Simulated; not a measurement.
Level of theory: DFT PBE, scalar-relativistic, plane waves, PAW. All cells share a 420 eV cutoff and Γ-centred k meshes spaced at most about 0.3 Å⁻¹ (about 0.25 or finer for metals, 2π included). No spin polarisation.

All energies are static (0 K, no zero-point motion).

Two relaxed structures of SnGeTe2:

A.

Space group P2_1/m (No. 11). a = 4.512 Å, b = 4.379 Å, c = 12.449 Å, α = 90.00°, β = 90.28°, γ = 90.00°
```tsv
atom	site	symmetry	x	y	z
Sn	2e	m	0.7426	0.7500	0.6266
Ge	2e	m	0.6740	0.7500	0.1233
Te	2e	m	0.7427	0.7500	0.8820
Te	2e	m	0.7505	0.7500	0.3668
```

B.

Space group P4/mmm (No. 123). a = 4.403 Å, b = 4.403 Å, c = 6.224 Å, α = 90.00°, β = 90.00°, γ = 90.00°
| atom | site | symmetry | x | y | z |
| --- | --- | --- | --- | --- | --- |
| Sn | 1d | 4/mmm | 0.5000 | 0.5000 | 0.5000 |
| Ge | 1a | 4/mmm | 0.0000 | 0.0000 | 0.0000 |
| Te | 1b | 4/mmm | 0.0000 | 0.0000 | 0.5000 |
| Te | 1c | 4/mmm | 0.5000 | 0.5000 | 0.0000 |

Question: Which is lower in energy, and by how much?

Answer: A is lower, by 17 meV/atom. A has Sn and Ge ordered on rock salt sites, space group P2_1/m (No. 11), 30.7 Å³/atom and a gap of 0.36 eV on its mesh; B has Sn and Ge ordered on rock salt sites, space group P4/mmm (No. 123), 30.2 Å³/atom and no gap. Counting Te atoms around Ge and Sn (those within 1.25 times the shortest such distance or 1.15 times the sum of covalent radii, 1.27 where that leaves under three; a plus sign parts nearer from farther groups; the shortest distance is added where it exceeds 1.18 times the sum of covalent radii), A has Sn 6, Ge 4+2 and B has Sn 6, Ge 6 from 3.1 Å. Both come from invented guesses. Shaken at random and relaxed again, B falls into a cell with Sn and Ge ordered on rock salt sites, space group Pm (No. 6), 22 meV/atom lower, so it is a saddle point or a shallow minimum. The lowest form computed isn't among them: it has Sn and Ge ordered on rock salt sites, space group R3m (No. 160), 30.5 Å³/atom and lies 13 meV/atom below the best shown.

The k mesh leaves some 4 meV/atom of noise in the energy of each metallic cell. Spin–orbit coupling, which can matter for Te, is left out. Kohn–Sham gaps at this level usually fall short of measured ones. The missing spin–orbit coupling can work the other way here. The zero gap of P4/mmm may come from the functional, which often closes small gaps. Cells without such a test can be saddle points. Some types were kept out of the candidates beforehand, so the set may lack a known form.
